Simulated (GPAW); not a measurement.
CuO:

```
Cu O
1.0
     2.55255    0.00000    0.00000
     0.00000    2.55255    0.00000
     0.00000    0.00000    2.55255
Cu O
1 1
Direct
  0.00000 0.00000 0.00000
  0.50000 0.50000 0.50000
```

Measurements of this composition are mostly on another form, of space group No. 15.

| Property | Result |
| --- | --- |
| Program | GPAW 26.7.0 |
| Task | relaxation of cell and atoms |
| Functional | revPBE |
| Potentials or basis | the program's PAW data sets (release 1.2.1) made for this functional |
| Cutoff | 800 eV |
| Basis | pw |
| k mesh | 10 × 10 × 10 |
| Occupations | fermi-dirac, width 0.05 eV |
| Spin | no spin polarisation |

At the start: pressure 27.5 GPa; volume 8.32 Å³/atom.

**Question.** How do energy, volume and symmetry change on relaxing?

**Answer.** Over 4 steps the energy falls by 89.8 meV/atom and the volume is 9.42 Å³/atom (+13.3 %); space group Pm-3m (No. 221, to 0.05 Å).

The path:
```csv
step,energy change (eV),largest force (eV/Å),pressure (GPa),volume (Å³)
1,0.0000,0.0000,27.45,16.63
2,-0.0772,0.0000,19.37,17.15
3,-0.1766,0.0000,2.48,18.60
4,-0.1796,0.0000,0.31,18.85
```

Final structure:
```
Cu O
1.0
     2.66133    0.00000    0.00000
     0.00000    2.66133    0.00000
     0.00000    0.00000    2.66133
Cu O
1 1
Direct
  0.00000 0.00000 0.00000
  0.50000 0.50000 0.50000
```

Caveat: with this Cu data set, volumes or pressures lay over 1.5 % or 2 GPa off other programs in two to four cells of ten; the real-space grid changes only in steps as the cell moves; an odd number of electrons without spin polarisation forces a metal; a magnetic or distorted state may lie lower; the run has no spin polarisation.

Time and hardware: the revPBE cell relaxation behind this (2 atoms in its input) took 83 s (wall time) on one thread of Arm Neoverse V1. The host was shared with other jobs, which can slow a run.
